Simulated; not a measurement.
# Si(111) with Li on 50 % of the top atoms and H on the rest: bands and core levels

What would XPS and angle-resolved spectra of Si(111) with Li on 50 % of the top atoms and H on the rest look like?

Program: an electronic-structure code. Level of theory: DFT, PBE, plane-wave PAW, default files, scalar-relativistic. Results are calculated unless marked as measured.

## 1. Set-up

The cell holds 32 atoms: 2 Li, 6 H and 24 Si. Cell: a = 7.679 Å, b = 7.679 Å, c = 24.854 Å, α = 90.0°, β = 90.0°, γ = 60.0°. It derives from Si. How the cell was made: terminated face; group: Li; share of top atoms: 0.5; rest: H; oxygen in back bonds: 0; lower face: H. Regions: ad, 4 atoms (2 Li and 2 H); L1, 4 atoms (4 Si); L2, 4 atoms (4 Si); L3, 4 atoms (4 Si); mid, 4 atoms (4 Si); rest, 12 atoms (8 Si and 4 H). Vacuum lies along c.

## 2. Relaxing the atoms

The cut or typed positions aren't at rest, and spectra shift with geometry, so the relaxation comes first. 12 atoms are held to stand for the bulk. A dipole correction cancels the field between unlike faces.

File input.yaml:

```yaml
crystal:
  lattice:
    - [7.6791796437, 0.0, 0.0]
    - [3.8395898218, 6.6503646517, 0.0]
    - [0.0, 0.0, 24.8537769138]
  atoms:
    - { symbol: Li, position: [0.0, 0.0, 0.718352666] }
    - { symbol: Li, position: [0.5, 0.0, 0.718352666] }
    - { symbol: H, position: [0.0, 0.5, 0.679324393] }
    - { symbol: H, position: [0.5, 0.5, 0.679324393] }
    - { symbol: Si, position: [0.0, 0.0, 0.624201986] }
    - { symbol: Si, position: [0.5, 0.0, 0.624201986] }
    - { symbol: Si, position: [0.0, 0.5, 0.624201986] }
    - { symbol: Si, position: [0.5, 0.5, 0.624201986] }
    - { symbol: Si, position: [0.833333333, 0.333333333, 0.592667423] }
    - { symbol: Si, position: [0.333333333, 0.333333333, 0.592667423] }
    - { symbol: Si, position: [0.833333333, 0.833333333, 0.592667423] }
    - { symbol: Si, position: [0.333333333, 0.833333333, 0.592667423] }
    - { symbol: Si, position: [0.833333333, 0.333333333, 0.498063735] }
    - { symbol: Si, position: [0.333333333, 0.333333333, 0.498063735] }
    - { symbol: Si, position: [0.833333333, 0.833333333, 0.498063735] }
    - { symbol: Si, position: [0.333333333, 0.833333333, 0.498063735] }
    - { symbol: Si, position: [0.166666667, 0.166666667, 0.466529172] }
    - { symbol: Si, position: [0.666666667, 0.166666667, 0.466529172] }
    - { symbol: Si, position: [0.166666667, 0.666666667, 0.466529172] }
    - { symbol: Si, position: [0.666666667, 0.666666667, 0.466529172] }
    - { symbol: Si, position: [0.166666667, 0.166666667, 0.371925483] }
    - { symbol: Si, position: [0.666666667, 0.166666667, 0.371925483] }
    - { symbol: Si, position: [0.166666667, 0.666666667, 0.371925483] }
    - { symbol: Si, position: [0.666666667, 0.666666667, 0.371925483] }
    - { symbol: Si, position: [0.0, 0.0, 0.34039092] }
    - { symbol: Si, position: [0.5, 0.0, 0.34039092] }
    - { symbol: Si, position: [0.0, 0.5, 0.34039092] }
    - { symbol: Si, position: [0.5, 0.5, 0.34039092] }
    - { symbol: H, position: [0.0, 0.0, 0.281647334] }
    - { symbol: H, position: [0.5, 0.0, 0.281647334] }
    - { symbol: H, position: [0.0, 0.5, 0.281647334] }
    - { symbol: H, position: [0.5, 0.5, 0.281647334] }
kpoints:
  mp_grid: { grid: [3, 3, 1] }
scf:
  occupations: { method: fermi_dirac, width: 0.02 }
  n_extra_bands: 23
hamiltonian:
  xc: pbe
  pseudopotentials: { kind: paw }
output:
  forces: true
  write_potential: true
  volumetric_format: []
efield:
  axis: 3
  dipole_correction: true
relax:
  f_tol: 0.03
  max_steps: 70
  constraints: [{ sites: [20, 21, 22, 23, 24, 25, 26, 27, 28, 29, 30, 31] }]
```

Command:

```sh
dft run input.yaml --threads 4 --pin off --max-ram 11264MiB --backend cpu --events-out ev --progress --plain --runs-dir out
```

Numbers of over 12 decimals in the logs are rounded to 6 here.

Output:

```text
scf.n_extra_bands = 23 over 54 filled bands (N_el = 108.0): the run solves 77 bands
Engine: dft, aarch64-unknown-linux-gnu
Pseudopotentials: kind: paw
Pseudopotential: Li, paw, valence charge 3, recommended cutoff 420 eV (normal), Li.paw
Pseudopotential: H, paw, valence charge 1, recommended cutoff 420 eV (normal), H.paw
Pseudopotential: Si, paw, valence charge 4, recommended cutoff 420 eV (normal), Si.paw
Functional definition: PBE
  parameter kappa = 0.804
  parameter beta = 0.066725
  exchange = pbe_x(kappa = kappa, mu = beta*pi^2/3)
  correlation = pbe_c(beta = beta)
Crystal: 32 atoms, lattice volume = 1269.266 Å³
Basis set: ecut = 420 eV, 24761 PW (Γ), exchange–correlation on 108×108×360 points (8 copies of the dense FFT grid, shifted against one another)
Bands: 77, of which v1, the nominal top of the filled ones, is band 54 counted from 1 (53 counted from 0)
Symmetry: 4 space group operations
Space group: Pm (ITA 6), of the structure as read, at distance tolerance 1.1e-4 Å
k-points: 4 of 9 (time reversal used)
Non-local potential: Li, projectors of the file, l = 0: 3, l = 1: 2, l = 2: 1
Non-local potential: H, projectors of the file, l = 0: 2, l = 1: 1
Non-local potential: Si, projectors of the file, l = 0: 2, l = 1: 2, l = 2: 2
PAW form: soft (Blöchl's): semilocal exchange-correlation on the pseudo side does not see the compensation charge
PAW one-centre angular grid: Li, 110 points (default); XC on 64 Gauss nodes
PAW one-centre angular grid: H, 110 points (default); XC on 64 Gauss nodes
PAW one-centre angular grid: Si, 110 points (default); XC on 64 Gauss nodes
Initial density: superposition of atomic densities (neutral atoms: chi_scale 0, normalization atom), corrected by the library's trained network
Initial wavefunctions: pseudopotential atomic-orbital guess
Functional: x = pbe(κ = 0.804, μ = 0.219515), c = pbe(β = 0.066725)
SCF iter   1: F=—  HF=-15761.005199 eV  |F-HF|=—  |Δ(HF+E_count)|=         —  Δρ=3.73e-3  dr2=5.18e0  ethr=1.77e-3  p=0.827 e·Å  D=1.18e-1 V/Å  ΔV_dip=-2.93 eV  dr2_dipole=1.95e0  V_vac-E_F(+/−)=1.63/4.56 eV  ⟨swp⟩=15.5  Hψ=2408  notcnv=0  defer=21
efield: sawtooth ramp at fractional position 0.9500 (placed from the atoms, in the widest stretch of the axis that holds none; the zero of the levels goes with the place), width 0.1000; the density the first Hamiltonian is built on has a dipole p = 0.827 e·Å; the dipole correction subtracts the counter field D = 1.18e-1 V/Å, which shifts the + side's vacuum level by -2.93 eV against the − side's; the planar-averaged density in the ramp window peaks in size at 3.5e-5 e/Å³
preconditioner: auto → LDOS  [metal: Δε(μ)=0.050 eV  Ē_g=7.209 eV  σ=0.020 eV  W_gap=0.48  n_scr=134 (ndim 8)  ℏωp=10.6 eV  f_vac=0.487  D(μ)=8.98/eV (n_scr^D=38)  β→1.0]
SCF iter   2: F=—  HF=-15760.842663 eV  |F-HF|=—  |Δ(HF+E_count)|=   1.63e-1  Δρ=3.57e-3  dr2=1.03e0  ethr=1.77e-3  p=0.934 e·Å  D=1.33e-1 V/Å  ΔV_dip=-3.31 eV  dr2_dipole=2.86e-3  V_vac-E_F(+/−)=1.73/5.04 eV  ⟨swp⟩=3.8  Hψ=509  notcnv=0  defer=64
preconditioner: auto → Resta (q_TF=auto, 1.809 Å⁻¹)  ε∞=3.1  [insulator: Δε(μ)=0.186 eV  Ē_g=7.328 eV  σ=0.020 eV  W_gap=0.98  n_scr=134 (ndim 8)  ℏωp=10.6 eV  f_vac=0.490  D(μ)=0.28/eV (n_scr^D=0)  ε∞_Penn≈3.1  vacuum switching on, ρ_ref=3.9e-3 e/Å³  β→0.5]
SCF iter   3: F=—  HF=-15760.763914 eV  |F-HF|=—  |Δ(HF+E_count)|=   7.87e-2  Δρ=1.66e-3  dr2=8.22e-1  ethr=9.55e-4  p=0.570 e·Å  D=8.13e-2 V/Å  ΔV_dip=-2.02 eV  dr2_dipole=4.45e-1  V_vac-E_F(+/−)=2.32/4.34 eV  ⟨swp⟩=3.2  Hψ=409  notcnv=0  defer=64
SCF iter   4: F=—  HF=-15760.674439 eV  |F-HF|=—  |Δ(HF+E_count)|=   8.95e-2  Δρ=6.75e-4  dr2=8.81e-2  ethr=7.61e-4  p=0.668 e·Å  D=9.52e-2 V/Å  ΔV_dip=-2.37 eV  dr2_dipole=5.23e-2  V_vac-E_F(+/−)=2.18/4.54 eV  ⟨swp⟩=2.8  Hψ=380  notcnv=0  defer=66
SCF iter   5: F=—  HF=-15760.667661 eV  |F-HF|=—  |Δ(HF+E_count)|=   6.78e-3  Δρ=4.29e-4  dr2=4.93e-3  ethr=8.16e-5  p=0.726 e·Å  D=1.04e-1 V/Å  ΔV_dip=-2.57 eV  dr2_dipole=1.41e-3  V_vac-E_F(+/−)=2.03/4.61 eV  ⟨swp⟩=3.0  Hψ=298  notcnv=0  defer=69
SCF iter   6: F=—  HF=-15760.670102 eV  |F-HF|=—  |Δ(HF+E_count)|=   2.44e-3  Δρ=2.54e-4  dr2=1.98e-2  ethr=4.56e-6  p=0.789 e·Å  D=1.12e-1 V/Å  ΔV_dip=-2.79 eV  dr2_dipole=1.31e-2  V_vac-E_F(+/−)=1.86/4.65 eV  ⟨swp⟩=3.2  Hψ=617  notcnv=0  defer=69
SCF iter   7: F=—  HF=-15760.668255 eV  |F-HF|=—  |Δ(HF+E_count)|=   1.85e-3  Δρ=5.27e-5  dr2=9.41e-5  ethr=4.56e-6  p=0.759 e·Å  D=1.08e-1 V/Å  ΔV_dip=-2.69 eV  dr2_dipole=2.45e-6  V_vac-E_F(+/−)=1.93/4.62 eV  ⟨swp⟩=2.2  Hψ=348  notcnv=0  defer=69
SCF iter   8: F=—  HF=-15760.668273 eV  |F-HF|=—  |Δ(HF+E_count)|=   1.79e-5  Δρ=1.73e-5  dr2=1.09e-4  ethr=2.08e-8  p=0.763 e·Å  D=1.09e-1 V/Å  ΔV_dip=-2.70 eV  dr2_dipole=7.62e-5  V_vac-E_F(+/−)=1.92/4.62 eV  ⟨swp⟩=12.8  Hψ=2940  notcnv=0
SCF iter   9: F=-15760.668263 eV  HF=-15760.668264 eV  |F-HF|=1.73e-6  |Δ(HF+E_count)|=   8.63e-6  Δρ=4.48e-6  dr2=1.48e-6  ethr=2.08e-8  p=0.761 e·Å  D=1.09e-1 V/Å  ΔV_dip=-2.70 eV  dr2_dipole=9.23e-7  V_vac-E_F(+/−)=1.92/4.62 eV  ⟨swp⟩=10.2  Hψ=2374  notcnv=0
WARN: efield: at this solve's end the planar-averaged density reaches 3.01e-5 e/Å³ inside the ramp window [0.9098, 0.0902] (bound 1e-5 e/Å³); the window's nearer edge stands 4.76 Å from this solve's nearest atom along the axis. Its work functions, free energy, forces, stress, dipole, levels and responses can be off, and this figure does not tell by how much. A short vacuum, a low `basis.ecutwfc` or `basis.ecutrho_ratio` and negative occupations (`scf.occupations.method`) can put density there. See the manual's quickstart, § The vacuum guard
SCF 1 converged in 9 iterations: F = -15760.668263 eV  dr2 = 1.48e-6
  greatest PAW one-centre occupation: 1.000 electrons in one spin orbital (limit 2), on the Li atom at site 1 (counted from 0), in its partial waves of l = 0
relax step   1: F+E_penalty+E_count = -15760.66826261 eV  Δ(F+E_penalty+E_count) = +0.000e0 eV  max|allowed force component| = 3.196e0 eV/Å  Δτ_max = 0.0000 Å  (9 SCF iters, dr2 threshold 2.25e-5 eV, accepted)
Initial density: handed on by an earlier stage of this run
Initial wavefunctions: those handed on with the density
iter 1 solved again at ethr=5.41e-4 eV; its pass at ethr=3.10e-3 eV (dr2=5.84e-1 eV) is discarded
SCF iter   1: F=—  HF=-15761.155715 eV  |F-HF|=—  |Δ(HF+E_count)|=         —  Δρ=3.25e-3  dr2=6.20e-1  ethr=5.41e-4  p=0.761 e·Å  D=1.09e-1 V/Å  ΔV_dip=-2.70 eV  dr2_dipole=2.96e-1  V_vac-E_F(+/−)=1.97/4.67 eV  ⟨swp⟩=2.0  Hψ=1088  notcnv=0  defer=55
[...]
preconditioner: auto → Resta (q_TF=auto, 1.809 Å⁻¹)  ε∞=3.0  [insulator: Δε(μ)=0.892 eV  Ē_g=7.584 eV  σ=0.020 eV  W_gap=1.00  n_scr=134 (ndim 8)  ℏωp=10.6 eV  f_vac=0.506  D(μ)=0.00/eV (n_scr^D=0)  ε∞_Penn≈3.0  vacuum switching on, ρ_ref=4.2e-3 e/Å³]
SCF iter   2: F=—  HF=-15762.375385 eV  |F-HF|=—  |Δ(HF+E_count)|=   7.95e-5  Δρ=6.08e-6  dr2=8.80e-7  ethr=4.18e-9  p=0.475 e·Å  D=6.77e-2 V/Å  ΔV_dip=-1.68 eV  dr2_dipole=6.42e-10  V_vac-E_F(+/−)=2.52/4.20 eV  ⟨swp⟩=2.0  Hψ=460  notcnv=0  defer=64
SCF iter   3: F=—  HF=-15762.375385 eV  |F-HF|=—  |Δ(HF+E_count)|=   3.67e-7  Δρ=3.53e-6  dr2=2.49e-7  ethr=8.15e-10  p=0.475 e·Å  D=6.77e-2 V/Å  ΔV_dip=-1.68 eV  dr2_dipole=3.19e-9  V_vac-E_F(+/−)=2.52/4.20 eV  ⟨swp⟩=2.0  Hψ=349  notcnv=0  defer=64
SCF iter   4: F=-15762.375386 eV  HF=-15762.375386 eV  |F-HF|=1.39e-9  |Δ(HF+E_count)|=   2.93e-7  Δρ=5.30e-7  dr2=8.90e-9  ethr=9.26e-11  p=0.475 e·Å  D=6.77e-2 V/Å  ΔV_dip=-1.68 eV  dr2_dipole=2.33e-9  V_vac-E_F(+/−)=2.52/4.20 eV  ⟨swp⟩=10.8  Hψ=2000  notcnv=0
SCF 20 converged in 4 iterations: F = -15762.375386 eV  dr2 = 8.90e-9
relax step  20: F+E_penalty+E_count = -15762.37538556 eV  Δ(F+E_penalty+E_count) = -2.777e-6 eV  max|allowed force component| = 2.787e-2 eV/Å  Δτ_max = 0.0000 Å  (4 SCF iters, accepted)
NSCF: frozen V_eff on 4 k-points
the band table was solved once a step of the walk had ended and its energy, with any forces and stress, was formed, with the checks that follow a solve (2252 applications of the Hamiltonian). They found nothing against the state; the energy, forces and stress were not computed again (output.eigenvalues in the input reference)
WARN: The output density's exchange-correlation potential varies sharply where the density is thin. Do not read a vacuum level from v_tot or v_xc, or from such a field of the output density. On a cell that repeats whose density bears no net charge and no dipole along the vacuum's axis use v_es (v_loc + v_h of the components); under efield.dipole_correction with no amplitude use v_es + v_field, which holds any externa [...]
SCF converged after 4 iterations
Free energy (F): -15762.375386 eV
Harris-Foulkes:  -15762.375386 eV  (|F-HF|=1.39e-9)
Internal energy: -15762.375386 eV  (E = F + TS)
E sigma→0 (E₀):  -15762.375386 eV
Fermi energy:    0.621454 eV
Dipole field:    D = 0.067718 V/Å  (p = 0.475001 e·Å, saw-weighted, corrected)
Work function:   Φ+ = 2.5214 eV   Φ− = 4.2045 eV
Levels:          The Fermi level and band energies are counted from a zero that moves with the ramp; work functions are not
--- Per-component energies (eV) ---
  E_band       = -678.957409
  E_kinetic    = 1088.023135
  E_local      = -29641.599189  (includes V_loc(G=0)·N_el)
  E_nonlocal   = 565.646814
  E_hartree    = 14304.763830
  E_xc         = -1395.835773
  E_vxc        = -1213.305006  (∫ρ·V_xc dr)
  E_paw        = -12352.048815  (= ΣΔE_a)
  E_vpaw       = -88.858807  (= ΣTr[D̂ρ^β])
  E_aug_tail   = -0.007331  (compensation charges beyond the density's cutoff)
  E_efield     = 0.016083  (sawtooth field / dipole correction)
  E_vefield    = 1.626467  (∫n·V_field dr)
  E_ewald      = 11668.665860
  E_smearing   = -0.000000  (= −TS)
  E_closure    = -0.000000  (closes the sum)
  Σ components = -15762.375386   (vs F -15762.375386, Δ=0.00e0)
--- Forces (eV/Å), atoms counted from 1 ---
  atom   1  Li     0.00000000    -0.00347198     0.00213688
  atom   2  Li     0.00000000    -0.00347198     0.00213688
  atom   3  H     -0.00000000     0.00718318     0.02505987
  atom   4  H     -0.00000000     0.00718318     0.02505987
  atom   5  Si    -0.00000000     0.00355251     0.00736402
  atom   6  Si    -0.00000000     0.00355251     0.00736402
  atom   7  Si     0.00000000    -0.01295683    -0.00475806
  atom   8  Si     0.00000000    -0.01295683    -0.00475806
  atom   9  Si    -0.00000000     0.01514214    -0.02786874
  atom  10  Si    -0.00000000     0.01514214    -0.02786874
  atom  11  Si     0.00000000    -0.00292766    -0.00387493
  atom  12  Si     0.00000000    -0.00292766    -0.00387493
  atom  13  Si     0.00000000    -0.00913992    -0.01476433
  atom  14  Si     0.00000000    -0.00913992    -0.01476433
  atom  15  Si    -0.00000000     0.00644396    -0.01465749
  atom  16  Si    -0.00000000     0.00644396    -0.01465749
  atom  17  Si     0.00000000    -0.00312828     0.00622817
  atom  18  Si     0.00000000    -0.00312828     0.00622817
  atom  19  Si    -0.00000000     0.00292218     0.01713858
  atom  20  Si    -0.00000000     0.00292218     0.01713858
  atom  21  Si     0.00000000    -0.08051834    -0.13493517
  atom  22  Si     0.00000000    -0.08051834    -0.13493517
  atom  23  Si    -0.00000000     0.07567360    -0.00224269
  atom  24  Si    -0.00000000     0.07567360    -0.00224269
  atom  25  Si     0.00000000    -0.00340573     0.80232571
  atom  26  Si     0.00000000    -0.00340573     0.80232571
  atom  27  Si    -0.00000000     0.00425192     0.90114644
  atom  28  Si    -0.00000000     0.00425192     0.90114644
  atom  29  H     -0.00000000     0.00761992    -0.78393218
  atom  30  H     -0.00000000     0.00761992    -0.78393218
  atom  31  H      0.00000000    -0.00721709    -0.77439706
  atom  32  H      0.00000000    -0.00721709    -0.77439706
  max |Σ_I F_I| component: 6.20e-5 eV/Å
--- Band table (eV) ---
  k-point 0: bands = [... 50 lower, -0.2895, -0.2353, 0.1361, 0.1746, 1.0670, 1.1193, 1.2791, 1.5737, ... 19 higher]
  k-point 1: bands = [... 50 lower, -0.6996, -0.3930, -0.3737, -0.2313, 1.2754, 1.7149, 1.9248, 1.9273, ... 19 higher]
  k-point 2: bands = [... 50 lower, -0.7770, -0.4018, -0.3754, -0.2540, 1.3398, 1.7897, 1.8492, 1.9595, ... 19 higher]
  k-point 3: bands = [... 50 lower, -1.4254, -1.0693, -0.3211, -0.2482, 1.9264, 2.1145, 2.2776, 2.4836, ... 19 higher]
--- Relaxed structure (20 steps of the walk, 19 accepted, 0 SCFs on fresh bases) ---
  F+E_penalty+E_count = -15762.37538556 eV   max|allowed force component| = 2.787e-2 eV/Å
  atoms:
    - { symbol: Li, position: [-0.162192, 0.324384, 0.691576] }
    - { symbol: Li, position: [0.337808, 0.324384, 0.691576] }
    - { symbol: H, position: [0.016880, 0.466239, 0.682000] }
    - { symbol: H, position: [0.516880, 0.466239, 0.682000] }
    - { symbol: Si, position: [0.00137241, -0.00274482, 0.637632] }
    - { symbol: Si, position: [0.501372, -0.00274482, 0.637632] }
    - { symbol: Si, position: [0.000970717, 0.498059, 0.618686] }
    - { symbol: Si, position: [0.500971, 0.498059, 0.618686] }
    - { symbol: Si, position: [0.844609, 0.310782, 0.590290] }
    - { symbol: Si, position: [0.344609, 0.310782, 0.590290] }
    - { symbol: Si, position: [0.826380, 0.847240, 0.598153] }
    - { symbol: Si, position: [0.326380, 0.847240, 0.598153] }
    - { symbol: Si, position: [0.832513, 0.334974, 0.496197] }
    - { symbol: Si, position: [0.332513, 0.334974, 0.496197] }
    - { symbol: Si, position: [0.833617, 0.832765, 0.502015] }
    - { symbol: Si, position: [0.333617, 0.832765, 0.502015] }
    - { symbol: Si, position: [0.168504, 0.162993, 0.466675] }
    - { symbol: Si, position: [0.668504, 0.162993, 0.466675] }
    - { symbol: Si, position: [0.164312, 0.671375, 0.467304] }
    - { symbol: Si, position: [0.664312, 0.671375, 0.467304] }
    - { symbol: Si, position: [0.166667, 0.166666667, 0.371925483] }
    - { symbol: Si, position: [0.666667, 0.166666667, 0.371925483] }
    - { symbol: Si, position: [0.1666666665, 0.666666667, 0.371925483] }
    - { symbol: Si, position: [0.666667, 0.666666667, 0.371925483] }
    - { symbol: Si, position: [0.0, 0.0, 0.34039092] }
    - { symbol: Si, position: [0.500000, 0.0, 0.34039092] }
    - { symbol: Si, position: [0.0, 0.500000, 0.34039092] }
    - { symbol: Si, position: [0.500000, 0.500000, 0.34039092] }
    - { symbol: H, position: [0.0, 0.0, 0.281647334] }
    - { symbol: H, position: [0.500000, 0.0, 0.281647334] }
    - { symbol: H, position: [0.0, 0.500000, 0.281647334] }
    - { symbol: H, position: [0.500000, 0.500000, 0.281647334] }
```

Run time: 4.2 min. Hardware: 4 threads of Arm Neoverse V1, shared host; peak memory 2.1 GiB; 15 min of CPU time.

The steps of the relaxation:

| step | energy less that of the first step (eV) | largest force component (eV/Å) |
| --- | --- | --- |
| 1 | 0.0000 | 3.1955 |
| 2 | -0.4459 | 1.2440 |
| 3 | -0.5344 | 0.1951 |
| 4 | -0.5239 | 0.1659 |
| 5 | -0.5374 | 0.0105 |
| 6 | -0.5404 | 0.0507 |
| 7 | -0.5519 | 0.0821 |
| 8 | -0.5822 | 0.0933 |
| 9 | -0.6340 | 0.1257 |
| 10 | -0.7116 | 0.1707 |
| 11 | -0.8185 | 0.2175 |
| 12 | -0.9569 | 0.2604 |
| 13 | -1.1231 | 0.2889 |
| 14 | -1.3126 | 0.3076 |
| 15 | -1.4851 | 0.2862 |
| 16 | -1.6183 | 0.1670 |
| 17 | -1.6760 | 0.1224 |
| 18 | -1.7026 | 0.0946 |
| 19 | -1.7071 | 0.0275 |
| 20 | -1.7071 | 0.0279 |

Relaxation step 4 was tried and not accepted.

Forces are held to the 4 operations that the run works with; a distortion that breaks them can't arise in this run.

The atoms that moved most (Å):

| atom | dx | dy | dz | length |
| --- | --- | --- | --- | --- |
| Li1 | 0.000 | 2.157 | -0.666 | 2.258 |
| Li2 | 0.000 | 2.157 | -0.666 | 2.258 |
| Si6 | 0.000 | -0.018 | 0.334 | 0.334 |
| Si5 | 0.000 | -0.018 | 0.334 | 0.334 |
| H4 | 0.000 | -0.225 | 0.066 | 0.234 |
| H3 | 0.000 | -0.225 | 0.066 | 0.234 |
| Si12 | 0.000 | 0.092 | 0.136 | 0.165 |
| Si11 | 0.000 | 0.092 | 0.136 | 0.165 |

Numbers from this step:

```
free energy                                                         : -15762.3754 eV
Fermi energy                                                        : 0.6215 eV
symmetry operations                                                 : 4
gap on the k-mesh                                                   : 0.8924 eV
ionisation potential, upper face                                    : 2.969 eV
upper vacuum level less the lowest empty level (Kohn–Sham affinity) : 2.076 eV
ionisation potential, lower face                                    : 4.651 eV
```

The relaxation ends 53 meV an atom lower, with a largest force component of 0.028 eV/Å on the free atoms.

(Part 1 of 3 ends here.)

[Logs are printed without paths, hosts, clocks, repeated set-up lines and the standing remarks that a program may print on its own settings, such as how far it seeks lower states.]

[Hosts, paths, dates, database ids (printed as entryN), source tags and the programs' standing remarks are cut or masked in the printed files.]

[Maps of the electrostatic potential energy from the program leave out the sawtooth potential of an applied field or a dipole correction, so their vacuum need not be flat; work functions include it.]
